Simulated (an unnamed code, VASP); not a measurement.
**One calculation of Fe, two programs**

INCAR

```
PREC = Accurate
ENCUT = 520
EDIFF = 1E-6
ISMEAR = -1
SIGMA = 0.1
LREAL = False
LASPH = True
NELM = 60
ALGO = Fast
ISIF = 2
LWAVE = False
LCHARG = False
GGA = RE
NBANDS = 15
```

KPOINTS

```
Automatic mesh
0
Gamma
  16 16 9
```

Contents of POSCAR:

```
Fe
1.0
    2.4739776775      0.0000000000      0.0000000000
   -1.2369888388      2.1425275171      0.0000000000
    0.0000000000      0.0000000000      3.9125644607
Fe
2
Direct
    0.3333333333      0.6666666667      0.2500000000
    0.6666666667      0.3333333333      0.7500000000
```

Input for the unnamed code:

```yaml
crystal:
  lattice:
    - [2.4739776775, 0.0, 0.0]
    - [-1.2369888388, 2.1425275171, 0.0]
    - [0.0, 0.0, 3.9125644607]
  atoms:
    - { symbol: Fe, position: [0.3333333333, 0.6666666667, 0.25] }
    - { symbol: Fe, position: [0.6666666667, 0.3333333333, 0.75] }
hamiltonian:
  xc: revpbe
  pseudopotentials:
    kind: paw
    paw:
      Fe: "pseudopotentials/Fe.paw"
basis:
  ecutwfc: 420
  fft_grid_basis: typed
kpoints:
  mp_grid: { grid: [16, 16, 9], shift: [0, 0, 0] }
magnetization:
  spin_polarized: false
scf:
  occupations: { method: fermi_dirac, width: 0.1 }
  lower_state_search: "off"
output:
  stress: true
  write_density: true
  write_potential: true
  elf: true
  volumetric_format: npy
```

Alike in both runs: task single point; functional revPBE; k mesh 16 × 16 × 9; occupations fermi-dirac, width 0.1 eV; no spin polarisation.

|  | VASP | unnamed code |
| --- | --- | --- |
| version | VASP 6.6.1 | unnamed code |
| potentials or method | VASP PAW PBE potentials, release 64 (Fe) | plane waves (420 eV) with PAW, scalar-relativistic |
| plane-wave cutoff (eV) | 520 | 420 |
| valence electrons in the cell | 16 | 32 |

The unnamed code gave:

| Item | Value |
| --- | --- |
| pressure (GPa) | 0.0 |
| largest component of the traceless stress (GPa) | 0.07 |

Question: Estimate VASP's values.

Answer: Pressure (GPa): -0.5; largest component of the traceless stress (GPa): 0.08.

The two sets of potentials don't hold the same shells in valence.

Caveats: the PAW data sets were made with another functional, which shifts forces and pressure a little (VASP); the run has no spin polarisation. Spin polarisation is off, so any magnetic state and its effect on volume and gap are missing.

Time and hardware:

- unnamed code: 2.9 s of wall time on 2 threads of an Arm Neoverse V1.

Each run was timed once on a host shared with other jobs, which can slow it. A run may also have computed things that aren't shown. The unnamed code was a development build. These times show the scale of the cost.
